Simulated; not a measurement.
A free-standing 1T monolayer of NiO2 was relaxed with 5 functionals, cell and atoms free, the symmetry of the start kept (meshes: PBE 12×12×1, r2SCAN 12×12×1, PBEsol 12×12×1, LDA 12×12×1, HSE06 6×6×1). No spin polarisation and no zero-point or thermal motion; the cell was built from a prototype and may be hypothetical.

The PBEsol result:
```yaml
crystal:
  lattice:
    - [2.78349, 0.00000, 0.00000]
    - [-1.39175, 2.41058, 0.00000]
    - [0.00000, 0.00000, 28.15211]
  atoms:
    - { symbol: Ni, position: [0.00000, 0.00000, 0.31969] }
    - { symbol: O, position: [0.33333, 0.66667, 0.35284] }
    - { symbol: O, position: [0.66667, 0.33333, 0.28654] }
```
Periodic in the plane only; c spans the vacuum.

In-plane lattice: a = 2.783 Å, b = 2.783 Å, γ = 120.0°; thickness between the outer nuclei 1.87 Å. Ni is surrounded by 6 O at 1.86 Å; O is surrounded by 3 Ni at 1.86 Å.

Q: What lattice does LDA give?

A: a = 2.757 Å; the area differs by -1.9 % from PBEsol's. Around Ni lie 6 O at 1.84 Å; around O lie 3 Ni at 1.84 Å.

Q: What lattice does r2SCAN give?

A: a = 2.774 Å; the area differs by -0.7 % from PBEsol's. Around Ni lie 6 O at 1.86 Å; around O lie 3 Ni at 1.86 Å.

Q: Held at the r2SCAN cell, what mean stress does LDA find, and does its sign point to its own minimum?

A: Yes. LDA -2.88 N/m, and its relaxed area is -1.2 % from r2SCAN's. Compression counts positive, so a positive stress asks for a larger cell.

Time and hardware: 7 timed runs behind this (inputs of 3 atoms) took 3 to 67 s of wall time each (median 13 s), on 2 threads of AMD EPYC 7R13 (Zen 3), plus one NVIDIA H100 GPU for 5 of the runs. For example: LDA single point, 3 s on 2 threads; HSE06 relaxation, 67 s on one NVIDIA H100 GPU, with 2 threads. Each time covers all that its run computed. The hosts were shared with other jobs. The program was a development build.
